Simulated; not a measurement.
# Ti3H2, before and after

The guess for Ti3H2 was proposed by analogy with related compounds (P-3m1, No. 164). Its size is a guess.

start:

Space group P-3m1 (No. 164). a = 2.970 Å, b = 2.970 Å, c = 7.260 Å, α = 90.00°, β = 90.00°, γ = 120.00°
```
atom  site  symmetry       x       y       z
  Ti    2d       3m. 0.3333  0.6667  0.3333
  Ti    1a      -3m. 0.0000  0.0000  0.0000
   H    2d       3m. 0.3333  0.6667  0.0833
```

Theory: DFT PBE, scalar-relativistic, plane waves, PAW. Cutoff 420 eV, Gaussian smearing, Γ-centred meshes. Cell and atoms relax first on a coarse mesh, the cell is then made exact in the group found at 0.06 to 0.08 Å, and last on a converged mesh; the steps can't lower the symmetry of their start. No spin polarisation.

end:

Space group P-3m1 (No. 164). a = 2.985 Å, b = 2.985 Å, c = 7.512 Å, α = 90.00°, β = 90.00°, γ = 120.00°
```tsv
atom	site	symmetry	x	y	z
Ti	2d	3m.	0.3333	0.6667	0.3510
Ti	1a	-3m.	0.0000	0.0000	0.0000
H	2d	3m.	0.3333	0.6667	0.0953
```

The symmetry stays P-3m1 (No. 164). The volume per atom grows by 4.5 %, from 11.1 to 11.6 Å³. The shortest distance goes from 1.81 Å (Ti–H) to 1.87 Å (Ti–H).

| Item | Value |
| --- | --- |
| Volume per atom | 11.60 Å³ |
| Density | 4.17 g/cm³ |
| Energy over the elements | −0.25 eV/atom |
| Gap on the 12×12×4 mesh of the 5-atom cell | 0 eV (a metal) |

The zero of energy is the elements' standard structures at the same level (H₂ as a molecule); no fitted shifts are applied. Whether it is stable depends on the other phases of the system, which aren't compared here.

The last run used Gaussian smearing of 0.10 eV. With hydrogen, zero-point motion can shift formation energies by some tens of meV/atom. A later test with randomly moved atoms ended 4 meV/atom lower, in C2 at a loose tolerance, which is no clear verdict on its stability.

Wall time of the runs with 5 atoms in the input, where recorded: PBE single point, 2.6 s; PBE cell relaxation (2 runs), 4.6 to 11 s each. They ran on one thread of Intel Xeon 6975P-C (Granite Rapids). Launch command: `dft run input.yaml --threads 1 --pin off --max-ram 2560MiB --backend cpu --events-out ev --progress --plain --runs-dir out`. This isn't a like-for-like benchmark. The hosts were shared, and the program was a development build.
